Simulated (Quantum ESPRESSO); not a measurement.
# AlN (F-43m): zone-centre phonons, part 3 of 4

Aim: the zone-centre modes of AlN (F-43m).

Quantum ESPRESSO 7.5; DFT LDA, scalar-relativistic, plane waves, JTH PAW pseudopotentials.

So far. Step 6 (Modes with the sum rule): The rule moves no optical mode by more than 0.1 cm⁻¹. Step 7 (Modes along a direction of q (1 0 0)): The field moves one mode, from 668 to 903 cm⁻¹; the others stay.

**9. Linear response at Γ, volume × 0.94**

It starts from a fresh copy of the ground state of step 8.

Input file ph.in:

```
phonons
 &inputph
    prefix='x',
    outdir='./tmp',
    fildyn='s.dyn',
    tr2_ph=1.0d-18,
    epsil=.true.,
 /
0.000000000000 0.000000000000 0.000000000000
```

Run with:

```sh
OMP_NUM_THREADS=1 mpirun -n 4 ph.x -nk 4 -in ph.in > ph.out
```

What it wrote:

```text
[banners, grids, parts of the stress and lines that vanish by symmetry left out]
[banner, memory and clock lines left out]
Program PHONON v.7.5

     ./tmp/x.save/

     file Al.upf: wavefunction(s)  3S 0S 3P 0P renormalized
     file N.upf: wavefunction(s)  0S 0P renormalized

     IMPORTANT: XC functional enforced from input :
     Exchange-correlation= PW
                           (   1   4   0   0   0   0   0)
     Any further DFT definition will be discarded
     Please, verify this is what you really want

     G-vector sticks info

     Check: negative core charge=   -0.000004

     negative rho (up, down):  5.191E-04 0.000E+00
     Reading collected, re-writing distributed wavefunctions in ./tmp/

     Number and degeneracy of irreps per q-point
       N         xq(1)         xq(2)         xq(3)   N irreps
       1   0.000000000   0.000000000   0.000000000       2
        3   3

     Calculation of q =    0.0000000   0.0000000   0.0000000

     phonons

     bravais-lattice index     =            2
     lattice parameter (alat)  =       8.0296  a.u.
     unit-cell volume          =     129.4283 (a.u.)^3
     number of atoms/cell      =            2
     number of atomic types    =            2
     kinetic-energy cut-off    =      60.0000  Ry
     charge density cut-off    =     480.0000  Ry
     convergence threshold     =      1.0E-18
     beta                      =       0.7000
     number of iterations used =            4
     Exchange-correlation= PW
                           (   1   4   0   0   0   0   0)

     celldm(1)=    8.02965  celldm(2)=    0.00000  celldm(3)=    0.00000
     celldm(4)=    0.00000  celldm(5)=    0.00000  celldm(6)=    0.00000

     crystal axes: (cart. coord. in units of alat)
               a(1) = ( -0.5000  0.0000  0.5000 )
               a(2) = (  0.0000  0.5000  0.5000 )
               a(3) = ( -0.5000  0.5000  0.0000 )

     reciprocal axes: (cart. coord. in units 2 pi/alat)
               b(1) = ( -1.0000 -1.0000  1.0000 )
               b(2) = (  1.0000  1.0000  1.0000 )
               b(3) = ( -1.0000  1.0000 -1.0000 )

     Atoms inside the unit cell:

     Cartesian axes

     site n.  atom      mass           positions (alat units)
        1  Al     26.9815   tau(    1) = (    0.00000    0.00000    0.00000  )
        2  N      14.0070   tau(    2) = (   -0.75000    0.75000    0.75000  )

     Computing dynamical matrix for
                    q = (   0.0000000   0.0000000   0.0000000 )

     25 Sym.Ops. (with q -> -q+G )

     G cutoff =  783.9247  (  22995 G-vectors)     FFT grid: ( 40, 40, 40)
     G cutoff =  391.9624  (   7991 G-vectors)  smooth grid: ( 27, 27, 27)
     number of k points=    29
                       cart. coord. in units 2pi/alat
        k(    1) = (   0.0000000   0.0000000   0.0000000), wk =   0.0039062
        k(    2) = (  -0.1250000   0.1250000  -0.1250000), wk =   0.0312500
        k(    3) = (  -0.2500000   0.2500000  -0.2500000), wk =   0.0312500
        [... further k-points left out ...]

     PseudoPot. # 1 for Al read from file:
     ./pseudo/Al.upf
     Pseudo is Projector augmented-wave + core cor, Zval =  3.0
     Shape of augmentation charge: SINC**2
     Using radial grid of  982 points,  4 beta functions with:
                l(1) =   0
                l(2) =   0
                l(3) =   1
                l(4) =   1
     Q(r) pseudized with 0 coefficients

     PseudoPot. # 2 for N  read from file:
     ./pseudo/N.upf
     Pseudo is Projector augmented-wave + core cor, Zval =  5.0
     Shape of augmentation charge: SINC**2
     Using radial grid of  933 points,  4 beta functions with:
                l(1) =   0
                l(2) =   0
                l(3) =   1
                l(4) =   1
     Q(r) pseudized with 0 coefficients

     Mode symmetry, T_d (-43m)  point group:

     Electric field:
     Dielectric constant
     Born effective charges as d Force / d E

     Atomic displacements:
     There are    2 irreducible representations

     Representation     1      3 modes -  To be done

     Representation     2      3 modes -  To be done

     Alpha used in Ewald sum =   2.8000

     negative rho (up, down):  5.191E-04 0.000E+00

     Electric Fields Calculation

      iter #   1   av.it.:   5.1
      thresh= 1.000E-02 alpha_mix =  0.700 |ddv_scf|^2 =  1.885E-08

      iter #   2   av.it.:   9.9
      thresh= 1.373E-05 alpha_mix =  0.700 |ddv_scf|^2 =  1.579E-10

      iter #   3   av.it.:  10.0
      thresh= 1.257E-06 alpha_mix =  0.700 |ddv_scf|^2 =  1.068E-11

      iter #   4   av.it.:  10.1
      thresh= 3.267E-07 alpha_mix =  0.700 |ddv_scf|^2 =  7.942E-14

      iter #   5   av.it.:   9.2
      thresh= 2.818E-08 alpha_mix =  0.700 |ddv_scf|^2 =  1.659E-16

      iter #   6   av.it.:  10.0
      thresh= 1.288E-09 alpha_mix =  0.700 |ddv_scf|^2 =  9.051E-19

     End of electric fields calculation

          Dielectric constant in cartesian axis

          (       4.461762993       0.000000000       0.000000000 )
          (      -0.000000000       4.461762993       0.000000000 )
          (      -0.000000000      -0.000000000       4.461762993 )

          Effective charges (d Force / dE) in cartesian axis without acoustic sum rule applied (asr)

           atom    1  Al    Mean Z*:        2.52470
      Ex  (        2.52470        0.00000        0.00000 )
      Ey  (        0.00000        2.52470       -0.00000 )
      Ez  (        0.00000       -0.00000        2.52470 )
           atom    2  N     Mean Z*:       -2.52809
      Ex  (       -2.52809       -0.00000       -0.00000 )
      Ey  (       -0.00000       -2.52809       -0.00000 )
      Ez  (       -0.00000       -0.00000       -2.52809 )

          Effective charges Sum: Mean:       -0.00339
             -0.00339       -0.00000       -0.00000
             -0.00000       -0.00339       -0.00000
             -0.00000       -0.00000       -0.00339

          Effective charges (d Force / dE) in cartesian axis with asr applied:
           atom    1  Al    Mean Z*:        2.52639
      E*x (        2.52639        0.00000        0.00000 )
      E*y (        0.00000        2.52639        0.00000 )
      E*z (        0.00000        0.00000        2.52639 )
           atom    2  N     Mean Z*:       -2.52639
      E*x (       -2.52639       -0.00000       -0.00000 )
      E*y (       -0.00000       -2.52639       -0.00000 )
      E*z (       -0.00000       -0.00000       -2.52639 )

     Representation #   1 modes #   1   2   3

     Self-consistent Calculation

      iter #   1   av.it.:   6.1
      thresh= 1.000E-02 alpha_mix =  0.700 |ddv_scf|^2 =  4.376E-07

      iter #   2   av.it.:  10.0
      thresh= 6.615E-05 alpha_mix =  0.700 |ddv_scf|^2 =  3.333E-09

      iter #   3   av.it.:   9.9
      thresh= 5.774E-06 alpha_mix =  0.700 |ddv_scf|^2 =  2.519E-11

      iter #   4   av.it.:  10.1
      thresh= 5.019E-07 alpha_mix =  0.700 |ddv_scf|^2 =  1.688E-13

      iter #   5   av.it.:   9.7
      thresh= 4.108E-08 alpha_mix =  0.700 |ddv_scf|^2 =  7.344E-16

      iter #   6   av.it.:   9.6
      thresh= 2.710E-09 alpha_mix =  0.700 |ddv_scf|^2 =  1.398E-17

      iter #   7   av.it.:   9.6
      thresh= 3.740E-10 alpha_mix =  0.700 |ddv_scf|^2 =  8.948E-20

     End of self-consistent calculation

     Convergence has been achieved

     Representation #   2 modes #   4   5   6

     Self-consistent Calculation

      iter #   1   av.it.:   4.2
      thresh= 1.000E-02 alpha_mix =  0.700 |ddv_scf|^2 =  1.975E-09

      iter #   2   av.it.:  10.1
      thresh= 4.444E-06 alpha_mix =  0.700 |ddv_scf|^2 =  1.254E-10

      iter #   3   av.it.:   9.9
      thresh= 1.120E-06 alpha_mix =  0.700 |ddv_scf|^2 =  2.650E-12

      iter #   4   av.it.:  10.0
      thresh= 1.628E-07 alpha_mix =  0.700 |ddv_scf|^2 =  2.176E-14

      iter #   5   av.it.:  10.4
      thresh= 1.475E-08 alpha_mix =  0.700 |ddv_scf|^2 =  6.414E-17

      iter #   6   av.it.:  10.2
      thresh= 8.008E-10 alpha_mix =  0.700 |ddv_scf|^2 =  1.797E-18

      iter #   7   av.it.:  10.2
      thresh= 1.341E-10 alpha_mix =  0.700 |ddv_scf|^2 =  3.320E-21

     End of self-consistent calculation

     Convergence has been achieved

     Number of q in the star =    1
     List of q in the star:
          1   0.000000000   0.000000000   0.000000000

          Dielectric constant in cartesian axis

          (       4.461762993       0.000000000       0.000000000 )
          (      -0.000000000       4.461762993       0.000000000 )
          (      -0.000000000      -0.000000000       4.461762993 )

          Effective charges (d Force / dE) in cartesian axis without acoustic sum rule applied (asr)

           atom    1  Al    Mean Z*:        2.52470
      Ex  (        2.52470        0.00000        0.00000 )
      Ey  (        0.00000        2.52470       -0.00000 )
      Ez  (        0.00000       -0.00000        2.52470 )
           atom    2  N     Mean Z*:       -2.52809
      Ex  (       -2.52809       -0.00000       -0.00000 )
      Ey  (       -0.00000       -2.52809       -0.00000 )
      Ez  (       -0.00000       -0.00000       -2.52809 )

          Effective charges Sum: Mean:       -0.00339
             -0.00339       -0.00000       -0.00000
             -0.00000       -0.00339       -0.00000
             -0.00000       -0.00000       -0.00339

          Effective charges (d Force / dE) in cartesian axis with asr applied:
           atom    1  Al    Mean Z*:        2.52639
      E*x (        2.52639        0.00000        0.00000 )
      E*y (        0.00000        2.52639        0.00000 )
      E*z (        0.00000        0.00000        2.52639 )
           atom    2  N     Mean Z*:       -2.52639
      E*x (       -2.52639       -0.00000       -0.00000 )
      E*y (       -0.00000       -2.52639       -0.00000 )
      E*z (       -0.00000       -0.00000       -2.52639 )

     Diagonalizing the dynamical matrix

     q = (    0.000000000   0.000000000   0.000000000 )

 **************************************************************************
     freq (    1) =       0.037183 [THz] =       1.240281 [cm-1]
     freq (    2) =       0.037183 [THz] =       1.240281 [cm-1]
     freq (    3) =       0.037183 [THz] =       1.240281 [cm-1]
     freq (    4) =      21.875092 [THz] =     729.674523 [cm-1]
     freq (    5) =      21.875092 [THz] =     729.674523 [cm-1]
     freq (    6) =      21.875092 [THz] =     729.674523 [cm-1]
 **************************************************************************

     Mode symmetry, T_d (-43m)  point group:

     freq (   1-   3) =          1.2  [cm-1]   --> T_2  G_15 P_4   I+R
     freq (   4-   6) =        729.7  [cm-1]   --> T_2  G_15 P_4   I+R
```

It took 18 s on 4 MPI ranks of Arm Neoverse V1, shared host.

Read from the output:

```yaml
miss_of_the_charge_sum_rule: 0.003390 e
largest_acoustic_frequency_at_the_zone_centre_before_the_sum_rule: 1.24 cm⁻¹
highest_optical_zone_centre_mode_no_lo_to_term: 729.7 cm⁻¹
lowest_optical_zone_centre_mode: 729.7 cm⁻¹
mean_high_frequency_dielectric_constant: 4.462
largest_born_charge_in_size_third_of_the_trace: 2.528 e
```

Born charge (rows field, columns displacement), before the sum rule (e), principal values of the symmetric part by kind of site:

| atom | atoms with these values | low | middle | high | mean |
| --- | --- | --- | --- | --- | --- |
| Al1 | 1 | 2.52 | 2.52 | 2.52 | 2.52 |
| N2 | 1 | -2.53 | -2.53 | -2.53 | -2.53 |

In full for N2:

```
-2.53  0.00  0.00
 0.00 -2.53  0.00
 0.00  0.00 -2.53
```

High-frequency dielectric tensor:

```
4.46 0.00 0.00
0.00 4.46 0.00
0.00 0.00 4.46
```

The highest optical mode without the LO-TO term lies at 729.7 cm⁻¹.

**10. Self-consistent run for the response, volume × 0.97**

Input file scf.in:

```
 &control
    calculation='scf',
    prefix='x',
    outdir='./tmp',
    pseudo_dir='./pseudo',
    tprnfor=.true.,
    tstress=.true.,
 /
 &system
    ibrav=2,
    celldm(1)=8.11417548,
    nat=2,
    ntyp=2,
    ecutwfc=60.0,
    ecutrho=480.0,
    occupations='fixed',
    nbnd=6,
 /
 &electrons
    conv_thr=1.0d-12,
    mixing_beta=0.7,
    electron_maxstep=100,
 /
ATOMIC_SPECIES
 Al     26.9815  Al.upf
 N      14.0070  N.upf
ATOMIC_POSITIONS crystal
 Al     0.000000000   0.000000000   0.000000000
 N      0.750000000   0.750000000   0.750000000
K_POINTS automatic
 8 8 8 0 0 0
```

Run with:

```sh
OMP_NUM_THREADS=1 mpirun -n 4 pw.x -nk 4 -in scf.in > scf.out
```

What it wrote:

```text
[banners, grids, parts of the stress and lines that vanish by symmetry left out]
[banner, memory and clock lines left out]
Program PWSCF v.7.5

[...]
kinetic-energy cutoff     =      60.0000  Ry
     charge density cutoff     =     480.0000  Ry
     scf convergence threshold =      1.0E-12
[...]
Exchange-correlation= SLA PW NOGX NOGC
                           (   1   4   0   0   0   0   0)
[...]
24 Sym. Ops. (no inversion) found
[...]
number of k points=    29
[...]
End of self-consistent calculation
[...]
highest occupied, lowest unoccupied level (ev):     7.2081   10.4608
!    total energy              =     -65.27924099 Ry
[...]
convergence has been achieved in  12 iterations
[...]
atom    1 type  1   force =     0.00000000    0.00000000    0.00000000
     atom    2 type  2   force =    -0.00000000    0.00000000    0.00000000
     Total force =     0.000000     Total SCF correction =     0.000000
[...]
total   stress  (Ry/bohr**3)                   (kbar)     P=       70.90
[...]
XML data file, charge density, pseudopotentials, collected wavefunctions
```

Run time: 2.4 s. Hardware: 4 MPI ranks; 9.4 s of CPU time.

Numbers from this step:

```yaml
volume_per_atom: 9.896 Å³
pressure: 7.090 GPa
gap_on_the_k_mesh: 3.253 eV
```

**11. Linear response at Γ, volume × 0.97**

It starts from a fresh copy of the ground state of step 10.

ph.in is that of step 9.

Run with:

```sh
OMP_NUM_THREADS=1 mpirun -n 4 ph.x -nk 4 -in ph.in > ph.out
```

What it wrote:

```text
[banners, grids, parts of the stress and lines that vanish by symmetry left out]
[banner, memory and clock lines left out]
Program PHONON v.7.5

[...]
Exchange-correlation= PW
                           (   1   4   0   0   0   0   0)
[...]
kinetic-energy cut-off    =      60.0000  Ry
     charge density cut-off    =     480.0000  Ry
     convergence threshold     =      1.0E-18
[...]
Exchange-correlation= PW
                           (   1   4   0   0   0   0   0)
[...]
q = (   0.0000000   0.0000000   0.0000000 )
     25 Sym.Ops. (with q -> -q+G )
     G cutoff =  800.5165  (  23589 G-vectors)     FFT grid: ( 45, 45, 45)
     G cutoff =  400.2583  (   8393 G-vectors)  smooth grid: ( 30, 30, 30)
     number of k points=    29
[...]
Mode symmetry, T_d (-43m)  point group:
[...]
Dielectric constant
[...]
End of electric fields calculation
          Dielectric constant in cartesian axis
[...]
Ey  (        0.00000        2.52884        0.00000 )
      Ez  (        0.00000        0.00000        2.52884 )
           atom    2  N     Mean Z*:       -2.53226
      Ex  (       -2.53226        0.00000       -0.00000 )
      Ey  (        0.00000       -2.53226       -0.00000 )
      Ez  (       -0.00000       -0.00000       -2.53226 )
          Effective charges Sum: Mean:       -0.00342
[...]
Effective charges (d Force / dE) in cartesian axis with asr applied:
           atom    1  Al    Mean Z*:        2.53055
[...]
atom    2  N     Mean Z*:       -2.53055
[...]
q = (    0.000000000   0.000000000   0.000000000 )
[...]
freq (    1) =       0.020537 [THz] =       0.685043 [cm-1]
     freq (    2) =       0.020537 [THz] =       0.685043 [cm-1]
     freq (    3) =       0.020537 [THz] =       0.685043 [cm-1]
     freq (    4) =      20.930144 [THz] =     698.154466 [cm-1]
     freq (    5) =      20.930144 [THz] =     698.154466 [cm-1]
     freq (    6) =      20.930144 [THz] =     698.154466 [cm-1]
[...]
Mode symmetry, T_d (-43m)  point group:
     freq (   1-   3) =          0.7  [cm-1]   --> T_2  G_15 P_4   I+R
     freq (   4-   6) =        698.2  [cm-1]   --> T_2  G_15 P_4   I+R
```

The job ended after 20 s (4 MPI ranks).

This step gave:

| Quantity | Value |
| --- | --- |
| miss of the charge sum rule | 0.003420 e |
| largest acoustic frequency at the zone centre before the sum rule | 0.69 cm⁻¹ |
| highest optical zone-centre mode (no LO-TO term) | 698.1 cm⁻¹ |
| lowest optical zone-centre mode | 698.1 cm⁻¹ |
| mean high-frequency dielectric constant | 4.505 |
| largest Born charge in size (third of the trace) | 2.532 e |

Born charge (rows field, columns displacement), before the sum rule (e), principal values of the symmetric part by kind of site:

| atom | atoms with these values | low | middle | high | mean |
| --- | --- | --- | --- | --- | --- |
| Al1 | 1 | 2.53 | 2.53 | 2.53 | 2.53 |
| N2 | 1 | -2.53 | -2.53 | -2.53 | -2.53 |

In full for Al1:

```
2.53 0.00 0.00
0.00 2.53 0.00
0.00 0.00 2.53
```

The highest optical mode without the LO-TO term lies at 698.1 cm⁻¹, -31.5 from the run before.

**12. Self-consistent run for the response, volume × 1.03**

scf.in, as its differences from that of step 10:

```diff
@@ -10,3 +10,3 @@
     ibrav=2,
-    celldm(1)=8.11417548,
+    celldm(1)=8.27814239,
     nat=2,
```

Run with:

```sh
OMP_NUM_THREADS=1 mpirun -n 4 pw.x -nk 4 -in scf.in > scf.out
```

What it wrote:

```text
[banners, grids, parts of the stress and lines that vanish by symmetry left out]
[banner, memory and clock lines left out]
Program PWSCF v.7.5

[...]
kinetic-energy cutoff     =      60.0000  Ry
     charge density cutoff     =     480.0000  Ry
     scf convergence threshold =      1.0E-12
[...]
Exchange-correlation= SLA PW NOGX NOGC
                           (   1   4   0   0   0   0   0)
[...]
24 Sym. Ops. (no inversion) found
[...]
number of k points=    29
[...]
End of self-consistent calculation
[...]
highest occupied, lowest unoccupied level (ev):     6.5732    9.8005
!    total energy              =     -65.27948959 Ry
[...]
convergence has been achieved in  12 iterations
[...]
atom    1 type  1   force =    -0.00000000    0.00000000    0.00000000
     atom    2 type  2   force =     0.00000000    0.00000000    0.00000000
     Total force =     0.000000     Total SCF correction =     0.000000
[...]
total   stress  (Ry/bohr**3)                   (kbar)     P=      -57.14
[...]
XML data file, charge density, pseudopotentials, collected wavefunctions
```

Wall time 2.5 s (4 MPI ranks).

This step gave:

- volume per atom: 10.51 Å³
- pressure: -5.714 GPa
- gap on the k-mesh: 3.227 eV

**13. Linear response at Γ, volume × 1.03**

It starts from a fresh copy of the ground state of step 12.

ph.in is that of step 11.

Run with:

```sh
OMP_NUM_THREADS=1 mpirun -n 4 ph.x -nk 4 -in ph.in > ph.out
```

What it wrote:

```text
[banners, grids, parts of the stress and lines that vanish by symmetry left out]
[banner, memory and clock lines left out]
Program PHONON v.7.5

[...]
Exchange-correlation= PW
                           (   1   4   0   0   0   0   0)
[...]
kinetic-energy cut-off    =      60.0000  Ry
     charge density cut-off    =     480.0000  Ry
     convergence threshold     =      1.0E-18
[...]
Exchange-correlation= PW
                           (   1   4   0   0   0   0   0)
[...]
q = (   0.0000000   0.0000000   0.0000000 )
     25 Sym.Ops. (with q -> -q+G )
     G cutoff =  833.1962  (  25125 G-vectors)     FFT grid: ( 45, 45, 45)
     G cutoff =  416.5981  (   8873 G-vectors)  smooth grid: ( 30, 30, 30)
     number of k points=    29
[...]
Mode symmetry, T_d (-43m)  point group:
[...]
Dielectric constant
[...]
End of electric fields calculation
          Dielectric constant in cartesian axis
[...]
Ey  (        0.00000        2.53703        0.00000 )
      Ez  (       -0.00000       -0.00000        2.53703 )
           atom    2  N     Mean Z*:       -2.54062
      Ex  (       -2.54062       -0.00000        0.00000 )
      Ey  (        0.00000       -2.54062       -0.00000 )
      Ez  (        0.00000       -0.00000       -2.54062 )
          Effective charges Sum: Mean:       -0.00359
[...]
Effective charges (d Force / dE) in cartesian axis with asr applied:
           atom    1  Al    Mean Z*:        2.53882
[...]
atom    2  N     Mean Z*:       -2.53882
[...]
q = (    0.000000000   0.000000000   0.000000000 )
[...]
freq (    1) =      -0.020503 [THz] =      -0.683921 [cm-1]
     freq (    2) =      -0.020503 [THz] =      -0.683921 [cm-1]
     freq (    3) =      -0.020503 [THz] =      -0.683921 [cm-1]
     freq (    4) =      19.192289 [THz] =     640.185857 [cm-1]
     freq (    5) =      19.192289 [THz] =     640.185857 [cm-1]
     freq (    6) =      19.192289 [THz] =     640.185857 [cm-1]
[...]
Mode symmetry, T_d (-43m)  point group:
     freq (   1-   3) =         -0.7  [cm-1]   --> T_2  G_15 P_4   I+R
     freq (   4-   6) =        640.2  [cm-1]   --> T_2  G_15 P_4   I+R
```

Wall time 21 s (4 MPI ranks).

Read from the output:

| Property | Result |
| --- | --- |
| miss of the charge sum rule | 0.003590 e |
| largest acoustic frequency at the zone centre before the sum rule | -0.68 cm⁻¹ |
| highest optical zone-centre mode (no LO-TO term) | 640.2 cm⁻¹ |
| lowest optical zone-centre mode | 640.2 cm⁻¹ |
| mean high-frequency dielectric constant | 4.605 |
| largest Born charge in size (third of the trace) | 2.541 e |

Born charge (rows field, columns displacement), before the sum rule (e), principal values of the symmetric part by kind of site:

| atom | atoms with these values | low | middle | high | mean |
| --- | --- | --- | --- | --- | --- |
| Al1 | 1 | 2.54 | 2.54 | 2.54 | 2.54 |
| N2 | 1 | -2.54 | -2.54 | -2.54 | -2.54 |

In full for Al1:

```
2.54 0.00 0.00
0.00 2.54 0.00
0.00 0.00 2.54
```

The highest optical mode without the LO-TO term lies at 640.2 cm⁻¹, -58.0 from the run before.

(Part 3 of 4 ends here.)

[Host names and launcher messages were left out of these logs when they were recorded.]

[Logs are printed without paths, hosts, clocks, repeated set-up lines and the standing remarks that a program may print on its own settings, such as how far it seeks lower states.]

[Hosts, paths, dates, database ids (printed as entryN), source tags and the programs' standing remarks are cut or masked in the printed files.]
